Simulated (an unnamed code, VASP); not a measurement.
**MgO2 in VASP and in the unnamed code**

```
Mg O
1.0
    -1.94917    1.94917    2.27485
     1.94917   -1.94917    2.27485
     1.94917    1.94917   -2.27485
Mg O
2 4
Direct
  0.25000 0.25000 0.00000
  0.75000 0.75000 0.00000
  0.62461 0.12461 0.74922
  0.37539 0.87539 0.25078
  0.12461 0.37539 0.50000
  0.87539 0.62461 0.50000
```

Alike in both runs: functional PBE; k mesh 8 × 8 × 8; no spin polarisation.

The unnamed code relaxed the structure, and its values are those at the end. VASP's run is a single point on that final structure, the one shown.

```csv
,VASP,unnamed code
version,VASP 6.6.1,unnamed code
potentials or method,"VASP PAW PBE potentials, release 64 (Mg, O)","scalar-relativistic, plane waves, PAW"
plane-wave cutoff (eV),520,600
occupations,"gaussian, width 0.01 eV",fixed
valence electrons in the cell,28,44
```

```csv
,VASP,unnamed code,unnamed code less VASP
gap on the k mesh at the Fermi level (eV),4.17,4.22,+0.054
least direct gap on the mesh (eV),5.23,5.28,+0.046
rms of the force components (eV/Å),0.122,0.000,-0.1217
```

The two sets of potentials don't hold the same shells in valence.

 A k mesh can miss the band edges.

How long it took:

|  | VASP | unnamed code |
| --- | --- | --- |
| wall time | not given | 25 s |
| run on | 1 core | 2 threads |
| processor | AMD EPYC 9R14 (Zen 4) | Arm Neoverse V1 |
| launch command | `mpirun -np 1 vasp_std > vasp.out` | `dft run input.yaml --threads 2 --pin off --max-ram 6144MiB --backend cpu --events-out ev --progress --plain --runs-dir out` |

Each run was timed once on a shared host, so it is rough. The unnamed code's time covers its whole relaxation, of 10 steps. The unnamed code was a development build.
